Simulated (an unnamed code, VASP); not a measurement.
## Al26CoN27 (Co_Al) in two plane-wave programs

One calculation is typed for both programs; each brings its own data sets. How far apart do they land? Of the first pair: The structure shown is the start of the unnamed-code relaxation below; VASP solves that cell, so the two are compared at the walk's first step.

Main program and level: unnamed code; plane waves, with VASP 6.6.1 beside it; r2SCAN.

## Step 1: The starting structure

The cell holds 54 atoms: 26 Al, 27 N and 1 Co. Its edges and angles: a = 9.269 Å, b = 9.269 Å, c = 9.269 Å, α = 60.0°, β = 60.0°, γ = 60.0°. It derives from AlN (AlN (F-43m)). Nearest the centre at fractional (0.333, 0.667, 0.667): Co54 at 0.05 Å, N44 at 1.86 Å, N43 at 1.87 Å, N35 at 1.90 Å, N41 at 1.94 Å, Al13 at 3.04 Å, Al15 at 3.04 Å, Al11 at 3.05 Å. The cell carries charge +1.

Coordinates:

```xyz
54
Lattice="0.0000 6.5542 6.5542 6.5542 0.0000 6.5542 6.5542 6.5542 0.0000" Properties=species:S:1:pos:R:3 pbc="T T T"
Al   13.0662    6.5273    6.5539
Al    2.2168    8.7022    6.5428
Al    4.4186   10.9270    6.5455
Al    2.2036    6.5273    8.7012
Al    4.3774    8.6998    8.7690
Al    6.5298    4.3636    2.2280
Al    4.4030    6.5908   10.9178
Al    6.5591    8.6904   10.9348
Al    8.6999    4.3386    4.3648
Al    0.0316    2.2217    2.1964
Al    8.7062    4.3982    8.7144
Al    4.4193    6.5522    2.1811
Al    8.7458    8.6983    4.3978
Al    4.3299    4.3945    4.3869
Al    6.5784    6.5382    4.4102
Al   10.9257    8.7265    6.6026
Al    6.5293    4.3465    6.5910
Al    6.5403   10.8810    4.3474
Al    8.7472    6.5814   10.8826
Al    4.3368    8.7313    4.4065
Al    8.6919   10.9382    6.5628
Al    4.3603    6.5066    6.5417
Al    6.5073    8.7337    6.5708
Al    4.3542    4.3549    8.6936
Al    6.5786    6.5598    8.7822
Al    8.7119    8.7570    8.7769
N     1.1379    1.1119    1.0992
N     3.2700    3.2291    1.0804
N     5.4584    5.4201    1.0650
N     3.2993    1.1187    3.2408
N     5.4794    3.2446    3.3108
N     7.6710    5.5015    3.2953
N     5.4675    1.1401    5.4754
N     7.5985    3.2635    5.4629
N     9.8006    5.4224    5.4640
N     1.0439    3.2650    3.2796
N     3.3148    5.4723    3.2460
N     5.4823    7.6010    3.2803
N     3.3149    3.2544    5.4382
N     5.4657    5.4846    5.5062
N     7.6113    7.6703    5.4355
N     5.4897    3.3179    7.6542
N     7.6343    5.5101    7.6512
N     9.8455    7.6273    7.6027
N     1.0449    5.4594    5.4462
N     3.2830    7.6943    5.4483
N     5.4244    9.8644    5.4634
N     3.2427    5.4977    7.6517
N     5.4872    7.6379    7.6043
N     7.6769    9.8086    7.6792
N     5.4185    5.4855    9.8394
N     7.6657    7.6012    9.8402
N     9.7814    9.8318    9.8274
Co    8.7426    6.6017    6.5694
```

## Step 2: unnamed code: relaxation, r2SCAN

The unnamed code runs on its PAW soft_1 files.

The two programs are compared at the cell with which this relaxation starts, whose forces are those of its first step.

File input.yaml:

```yaml
crystal:
  lattice:
    - [0.0, 6.55418986, 6.55418986]
    - [6.55418986, 0.0, 6.55418986]
    - [6.55418986, 6.55418986, 0.0]
  atoms:
    - { symbol: Al, position: [0.0, 0.0, 0.0] }
    - { symbol: "N", position: [0.08333333, 0.08333333, 0.08333333] }
    - { symbol: Al, position: [0.0, 0.0, 0.33333333] }
    - { symbol: "N", position: [0.08333333, 0.08333333, 0.41666667] }
    - { symbol: Al, position: [0.0, 0.0, 0.66666667] }
    - { symbol: "N", position: [0.08333333, 0.08333333, 0.75] }
    - { symbol: Al, position: [0.0, 0.33333333, 0.0] }
    - { symbol: "N", position: [0.08333333, 0.41666667, 0.08333333] }
    - { symbol: Al, position: [0.0, 0.33333333, 0.33333333] }
    - { symbol: "N", position: [0.08333333, 0.41666667, 0.41666667] }
    - { symbol: Al, position: [0.0, 0.33333333, 0.66666667] }
    - { symbol: "N", position: [0.08333333, 0.41666667, 0.75] }
    - { symbol: Al, position: [0.0, 0.66666667, 0.0] }
    - { symbol: "N", position: [0.08333333, 0.75, 0.08333333] }
    - { symbol: Al, position: [0.0, 0.66666667, 0.33333333] }
    - { symbol: "N", position: [0.08333333, 0.75, 0.41666667] }
    - { symbol: Al, position: [0.0, 0.66666667, 0.66666667] }
    - { symbol: "N", position: [0.08333333, 0.75, 0.75] }
    - { symbol: Al, position: [0.33333333, 0.0, 0.0] }
    - { symbol: "N", position: [0.41666667, 0.08333333, 0.08333333] }
    - { symbol: Al, position: [0.33333333, 0.0, 0.33333333] }
    - { symbol: "N", position: [0.41666667, 0.08333333, 0.41666667] }
    - { symbol: Al, position: [0.33333333, 0.0, 0.66666667] }
    - { symbol: "N", position: [0.41666667, 0.08333333, 0.75] }
    - { symbol: Al, position: [0.33333333, 0.33333333, 0.0] }
    - { symbol: "N", position: [0.41666667, 0.41666667, 0.08333333] }
    - { symbol: Al, position: [0.33333333, 0.33333333, 0.33333333] }
    - { symbol: "N", position: [0.41666667, 0.41666667, 0.41666667] }
    - { symbol: Al, position: [0.33333333, 0.33333333, 0.66666667] }
    - { symbol: "N", position: [0.41666667, 0.41666667, 0.75] }
    - { symbol: Al, position: [0.33333333, 0.66666667, 0.0] }
    - { symbol: "N", position: [0.41666667, 0.75, 0.08333333] }
    - { symbol: Al, position: [0.33333333, 0.66666667, 0.33333333] }
    - { symbol: "N", position: [0.41666667, 0.75, 0.41666667] }
    - { symbol: Co, position: [0.33333333, 0.66666667, 0.66666667], spin: 1.0 }
    - { symbol: "N", position: [0.41666667, 0.75, 0.75] }
    - { symbol: Al, position: [0.66666667, 0.0, 0.0] }
    - { symbol: "N", position: [0.75, 0.08333333, 0.08333333] }
    - { symbol: Al, position: [0.66666667, 0.0, 0.33333333] }
    - { symbol: "N", position: [0.75, 0.08333333, 0.41666667] }
    - { symbol: Al, position: [0.66666667, 0.0, 0.66666667] }
    - { symbol: "N", position: [0.75, 0.08333333, 0.75] }
    - { symbol: Al, position: [0.66666667, 0.33333333, 0.0] }
    - { symbol: "N", position: [0.75, 0.41666667, 0.08333333] }
    - { symbol: Al, position: [0.66666667, 0.33333333, 0.33333333] }
    - { symbol: "N", position: [0.75, 0.41666667, 0.41666667] }
    - { symbol: Al, position: [0.66666667, 0.33333333, 0.66666667] }
    - { symbol: "N", position: [0.75, 0.41666667, 0.75] }
    - { symbol: Al, position: [0.66666667, 0.66666667, 0.0] }
    - { symbol: "N", position: [0.75, 0.75, 0.08333333] }
    - { symbol: Al, position: [0.66666667, 0.66666667, 0.33333333] }
    - { symbol: "N", position: [0.75, 0.75, 0.41666667] }
    - { symbol: Al, position: [0.66666667, 0.66666667, 0.66666667] }
    - { symbol: "N", position: [0.75, 0.75, 0.75] }
  host:
    repeats: [3, 3, 3]
    atoms:
      - { symbol: Al, position: [0.0, 0.0, 0.0] }
      - { symbol: "N", position: [0.25, 0.25, 0.25] }
total_charge: 1
basis:
  ecutwfc: 500
  xc_grid: 2
hamiltonian:
  xc: r2scan
  pseudopotentials: { kind: paw, paw: { folder: soft_1 } }
kpoints:
  mp_grid: { grid: [1, 1, 1], shift: [0.25, 0.25, 0.25] }
magnetization:
  spin_polarized: true
  initial_magnetization: 1
  spin_locking: { lock_magnetization: hard }
scf:
  occupations: { method: fixed }
  max_iter: 100
output:
  forces: true
  charged_corrections:
    epsilon: 4.64
    static_epsilon: 8.51
    defect_position: [0.333333, 0.666667, 0.666667]
relax:
  f_tol: 0.02
  max_steps: 80
  random_displacement: { amplitude: 0.05, seed: 567 }
checkpoint:
  write: "../qp1_M1.relax.run"
  compress: false
  write_wavefunctions: true
  write_every: 100000
```

Started as:

```
$ dft run input.yaml --threads 4 --pin off --max-ram 7536MiB --backend cpu --events-out ev --progress --plain --runs-dir out
```

Numbers of over 12 decimals in the logs are rounded to 6 here.

The log of the run:

```text
Warning: This run holds its total moment fixed (magnetization.spin_locking.lock_magnetization: hard) and mixes its density by anderson or broyden (scf.mixing.algorithm, typed or taken by auto). Slabs with a fixed moment have converged under broyden above another state at the same moment, at the default mixing steps and at smaller ones, and under scf.lower_state_search: standard, light or off a state that such a mixer [...]
Engine: dft, aarch64-unknown-linux-gnu
Pseudopotentials: kind: paw
Pseudopotential: Al, paw, valence charge 3, recommended cutoff 500 eV (meta_gga), soft_1/Al.paw
Pseudopotential: N, paw, valence charge 5, recommended cutoff 500 eV (meta_gga), soft_1/N.paw
Pseudopotential: Co, paw, valence charge 17, recommended cutoff 500 eV (meta_gga), soft_1/Co.paw
Functional definition: r2SCAN
  parameter k0 = 0.174
  parameter k1 = 0.065
  parameter a1 = 4.9479
  exchange = r2scan_x(k0 = k0, k1 = k1, a1 = a1)
  correlation = r2scan_c
Crystal: 54 atoms, lattice volume = 563.102 Å³
Basis set: ecut = 500 eV, 14331 PW (Γ), exchange–correlation on 144×144×144 points (8 copies of the dense FFT grid, shifted against one another)
Bands: 169, of which v1, the nominal top of the filled ones, is band 115 counted from 1 (114 counted from 0)
Symmetry: 1 space group operations
k-points: 1
Non-local potential: Al, projectors of the file, l = 0: 2, l = 1: 2, l = 2: 1
Non-local potential: N, projectors of the file, l = 0: 2, l = 1: 2, l = 2: 1
Non-local potential: Co, projectors of the file, l = 0: 3, l = 1: 2, l = 2: 3, l = 3: 1
PAW form: soft (Blöchl's): semilocal exchange-correlation on the pseudo side does not see the compensation charge
PAW frozen core: Al, regenerated for the run's functional (the file was generated under x = pbe(κ = 0.804, μ = 0.219515), c = pbe(β = 0.066725))
PAW frozen core: N, regenerated for the run's functional (the file was generated under x = pbe(κ = 0.804, μ = 0.219515), c = pbe(β = 0.066725))
PAW frozen core: Co, regenerated for the run's functional (the file was generated under x = pbe(κ = 0.804, μ = 0.219515), c = pbe(β = 0.066725))
PAW one-centre angular grid: Al, 302 points (default); XC on 160 Gauss nodes
PAW one-centre angular grid: N, 302 points (default); XC on 160 Gauss nodes
PAW one-centre angular grid: Co, 590 points (default); XC on 160 Gauss nodes
Initial density: superposition of atomic densities (chi_scale 0.1, normalization cell, long waves kept (reshape's long-wave potential 0.24 eV rms))
Starting moments: Σ|m| = 1 μB on 1 of 54 sites
Initial wavefunctions: pseudopotential atomic-orbital guess
Functional: x = r2scan, c = r2scan; τ floored in thin density (d = 2e-4 eV/Å³)
SCF iter   1: F=—  HF=-29695.395702 eV  |F-HF|=—  |Δ(HF+E_count)|=         —  Δρ=1.04e-1 (↑8.62e-2 ↓1.04e-1)  dr2=2.23e2  dr2_τ=3.37e0  dr2_m=9.58e-1  M=1.000 μB ∫|m|=1.269 μB  β_m=1.20  ethr=3.10e-3  ⟨swp⟩=4.0  Hψ=1078  notcnv=0  defer=104
preconditioner: auto → Resta (q_TF=auto, 2.348 Å⁻¹)  ε∞=3.4  [insulator: Δε(μ)=0.037 eV  Ē_g=14.876 eV  n_scr=136 (ndim 8)  ℏωp=23.3 eV  f_vac=0.000  ε∞_Penn≈3.4]
spin=Collinear: Resta preconditioning applied to the charge; magnetization (m = ρ↑ − ρ↓) channel mixes plain (no charge-response kernel on spin).
SCF iter   2: F=—  HF=-29669.096707 eV  |F-HF|=—  |Δ(HF+E_count)|=    2.63e1  Δρ=8.01e-2 (↑6.18e-2 ↓8.01e-2)  dr2=1.06e2  dr2_τ=5.27e-1  dr2_m=7.60e-1  M=1.000 μB ∫|m|=1.213 μB  β_m=1.20  ethr=3.10e-3  ⟨swp⟩=4.0  Hψ=618  notcnv=0  defer=102  κ⁻¹=1.0e0(r=1)
SCF iter   3: F=—  HF=-29659.136942 eV  |F-HF|=—  |Δ(HF+E_count)|=    9.96e0  Δρ=3.25e-2 (↑3.25e-2 ↓3.00e-2)  dr2=2.43e1  dr2_τ=1.83e-1  dr2_m=7.21e-2  M=1.000 μB ∫|m|=1.280 μB  β_m=1.20  ethr=3.10e-3  ⟨swp⟩=3.5  Hψ=640  notcnv=0  defer=104  κ⁻¹=4.5e-2(r=2)
SCF iter   4: F=—  HF=-29657.392161 eV  |F-HF|=—  |Δ(HF+E_count)|=    1.74e0  Δρ=1.63e-2 (↑1.63e-2 ↓1.60e-2)  dr2=3.36e0  dr2_τ=6.24e-2  dr2_m=4.04e-2  M=1.000 μB ∫|m|=1.434 μB  β_m=1.20  ethr=3.10e-3  ⟨swp⟩=2.0  Hψ=588  notcnv=0  defer=104  κ⁻¹=8.9e-3(r=3)
SCF iter   5: F=—  HF=-29658.029767 eV  |F-HF|=—  |Δ(HF+E_count)|=   6.38e-1  Δρ=1.10e-2 (↑1.09e-2 ↓1.10e-2)  dr2=1.37e0  dr2_τ=2.04e-2  dr2_m=1.83e-3  M=1.000 μB ∫|m|=1.422 μB  β_m=1.20  ethr=1.47e-3  ⟨swp⟩=2.0  Hψ=473  notcnv=0  defer=104  κ⁻¹=8.1e-4(r=4)
[...]
atom  49  Al     0.00116803     0.00043035     0.00042036
  atom  50  N      0.00030432    -0.00152280    -0.00023233
  atom  51  Al     0.00305983    -0.00247367    -0.00520152
  atom  52  N      0.00174940    -0.00156623    -0.00021804
  atom  53  Al    -0.00228901    -0.00130280    -0.00065383
  atom  54  N      0.00116898    -0.00189695    -0.00160254
  max |Σ_I F_I| component: 1.85e-2 eV/Å
--- Charged-cell corrections in eV (Makov–Payne, q = +1.000 e, ε = 8.510) ---
  F (periodic)     = -29659.975600  (uncorrected; the corrections below are reported, never added to it)
  E_corr1          = +0.295917  (monopole, q²α_M/2εL)
  F Makov-Payne    = -29659.679683  (F + E_corr1; no measured alignment; for a localised charge, not one spread in a band: unchecked)
  no potential alignment in this run, which stands beside a crystal: run the host's input off dft write-host-input, and read the two finished runs by dft place-levels (neither reads a slab, a wire or a sheet, whose cell leaves a vacuum)
--- Band table (eV) ---
  k-point 0 ↑: bands = [... 111 lower, 6.8049, 6.9783, 6.9789, 7.6817, 8.5039, 8.5064, 12.0566, 12.0910, ... 50 higher]
  k-point 0 ↓: bands = [... 111 lower, 6.8096, 7.2111, 7.2135, 8.8493, 8.8542, 9.5413, 12.0887, 12.1044, ... 50 higher]
--- Relaxed structure (7 steps of the walk, 6 accepted, 0 SCFs on fresh bases) ---
  F+E_penalty+E_count = -29659.97559979 eV   max|allowed force component| = 1.222e-2 eV/Å
  atoms:
    - { symbol: Al, position: [-5.210367257327939e-5, 0.000410795, -0.000257858] }
    - { symbol: N, position: [0.083798, 0.083547, 0.082884] }
    - { symbol: Al, position: [-0.000404509, 3.479996189941975e-5, 0.332153] }
    - { symbol: N, position: [0.083412, 0.083547, 0.415929] }
    - { symbol: Al, position: [0.00161368, 0.00388347, 0.663438] }
    - { symbol: N, position: [0.083945, 0.083475, 0.749690] }
    - { symbol: Al, position: [-0.000415138, 0.332828, -0.000629054] }
    - { symbol: N, position: [0.083398, 0.416611, 0.082871] }
    - { symbol: Al, position: [5.205432715288394e-6, 0.333192, 0.332504] }
    - { symbol: N, position: [0.083377, 0.416647, 0.415955] }
    - { symbol: Al, position: [-0.000143945, 0.333230, 0.665812] }
    - { symbol: N, position: [0.083085, 0.416343, 0.749436] }
    - { symbol: Al, position: [0.0016074, 0.664105, 0.00321043] }
    - { symbol: N, position: [0.083954, 0.750363, 0.082782] }
    - { symbol: Al, position: [-0.000132688, 0.666490, 0.332538] }
    - { symbol: N, position: [0.083109, 0.750098, 0.415665] }
    - { symbol: Al, position: [9.676657152563051e-5, 0.664097, 0.663429] }
    - { symbol: N, position: [0.088093, 0.747187, 0.746516] }
    - { symbol: Al, position: [0.332697, 0.0001831, -0.000499082] }
    - { symbol: N, position: [0.417246, 0.083649, 0.082957] }
    - { symbol: Al, position: [0.330919, 0.00382171, 0.334066] }
    - { symbol: N, position: [0.417077, 0.083360, 0.416554] }
    - { symbol: Al, position: [0.332894, 0.00237794, 0.665507] }
    - { symbol: N, position: [0.417279, 0.084293, 0.749785] }
    - { symbol: Al, position: [0.330900, 0.334768, 0.00312806] }
    - { symbol: N, position: [0.417069, 0.417268, 0.082643] }
    - { symbol: Al, position: [0.333228, 0.333137, 0.332421] }
    - { symbol: N, position: [0.416889, 0.416279, 0.415580] }
    - { symbol: Al, position: [0.330854, 0.333239, 0.663335] }
    - { symbol: N, position: [0.413944, 0.421135, 0.746362] }
    - { symbol: Al, position: [0.332890, 0.666209, 0.0016673] }
    - { symbol: N, position: [0.417282, 0.750465, 0.083599] }
    - { symbol: Al, position: [0.330878, 0.664031, 0.332539] }
    - { symbol: N, position: [0.413975, 0.747061, 0.420440] }
    - { symbol: Co, position: [0.333973, 0.666946, 0.666273] }
    - { symbol: N, position: [0.417672, 0.751205, 0.750455] }
    - { symbol: Al, position: [0.667477, 0.000651633, -3.502400007693307e-5] }
    - { symbol: N, position: [0.750463, 0.083733, 0.083053] }
    - { symbol: Al, position: [0.667137, 0.00038313, 0.332512] }
    - { symbol: N, position: [0.750327, 0.083520, 0.416320] }
    - { symbol: Al, position: [0.666983, 0.000185469, 0.665230] }
    - { symbol: N, position: [0.750509, 0.083634, 0.749723] }
    - { symbol: Al, position: [0.667119, 0.333215, -0.000306993] }
    - { symbol: N, position: [0.750315, 0.416999, 0.082845] }
    - { symbol: Al, position: [0.666842, 0.332784, 0.332094] }
    - { symbol: N, position: [0.750374, 0.416577, 0.415878] }
    - { symbol: Al, position: [0.670721, 0.334737, 0.663372] }
    - { symbol: N, position: [0.750079, 0.417290, 0.749630] }
    - { symbol: Al, position: [0.666993, 0.665889, -0.000492755] }
    - { symbol: N, position: [0.750508, 0.750404, 0.082947] }
    - { symbol: Al, position: [0.670733, 0.664064, 0.334032] }
    - { symbol: N, position: [0.750106, 0.750316, 0.416587] }
    - { symbol: Al, position: [0.669004, 0.666229, 0.665530] }
    - { symbol: N, position: [0.751117, 0.750470, 0.749797] }
```

Run time: 3.4 min. Hardware: 4 threads of Arm Neoverse V1, shared host; peak memory 1.9 GiB.

(Part 1 of 2 ends here.)

[Lines on the potential files, build, host, timing and source positions are cut from VASP's logs without a mark.]

[Logs are printed without paths, hosts, clocks, repeated set-up lines and the standing remarks that a program may print on its own settings, such as how far it seeks lower states.]

[Hosts, paths, dates, database ids (printed as entryN), source tags and the programs' standing remarks are cut or masked in the printed files.]

[VASP runs that did not converge can be left out without a line of their own.]
